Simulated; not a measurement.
Is this Mg5ZnS6 stable against decomposition?

All numbers below come from DFT PBE, scalar-relativistic, plane waves, PAW. All cells share a 420 eV cutoff and Γ-centred k meshes spaced at most about 0.3 Å⁻¹ (2π included). No spin polarisation.

The zero of energy is the elements' standard structures at the same level; no fitted shifts are applied.

All energies are static (0 K, no zero-point motion). The reference form of S is held partly by dispersion forces, which this level lacks.

The competitors are the elements and 17 reference phases of this chemical system (from databases or known types, among them Mg15Zn, Mg2Zn, Mg2Zn11, Mg3Zn, Mg5Zn, MgS, MgS2, MgS3), relaxed at the same level; some compounds that the Crystallography Open Database lists (Mg21Zn25, Mg4Zn7) aren't among them, so the margin is a lower bound.

The candidate was reached from: Mg and Zn ordered on rock salt sites.

```cif
data_structure
_symmetry_space_group_name_H-M 'P-3m1'
_symmetry_Int_Tables_number 164
_cell_length_a 3.6864
_cell_length_b 3.6864
_cell_length_c 18.0266
_cell_angle_alpha 90.000
_cell_angle_beta 90.000
_cell_angle_gamma 120.000
_cell_volume 212.16
loop_
_atom_site_label
_atom_site_type_symbol
_atom_site_symmetry_multiplicity
_atom_site_Wyckoff_symbol
_atom_site_fract_x
_atom_site_fract_y
_atom_site_fract_z
_atom_site_occupancy
Mg1 Mg 2 d 0.33333 0.66667 0.83225 1
Mg2 Mg 1 a 0.00000 0.00000 0.00000 1
Mg3 Mg 2 d 0.33333 0.66667 0.33535 1
Zn1 Zn 1 b 0.00000 0.00000 0.50000 1
S1 S 2 d 0.66667 0.33333 0.91613 1
S2 S 2 c 0.00000 0.00000 0.25159 1
S3 S 2 d 0.66667 0.33333 0.42003 1
```

The lowest competing mixture at this composition:

| phase | space group | source | share of atoms | ΔE_f (eV/atom) |
| --- | --- | --- | --- | --- |
| MgS | Fm-3m (No. 225) | textbook type | 0.8333 | -1.444 |
| ZnS | F-43m (No. 216) | COD | 0.1667 | -0.822 |

Question: What are the hull's energy here, the candidate's formation energy and its margin?

Answer: The hull lies at -1.340 eV/atom, the weighted sum of the last column. The candidate has -1.282 eV/atom, which is at least 58 meV/atom above it (59 meV/atom from unrounded values). The candidate matches no cell in the subsets of the Crystallography Open Database and the Materials Project at hand. Whether it is a true minimum wasn't tested by phonons.
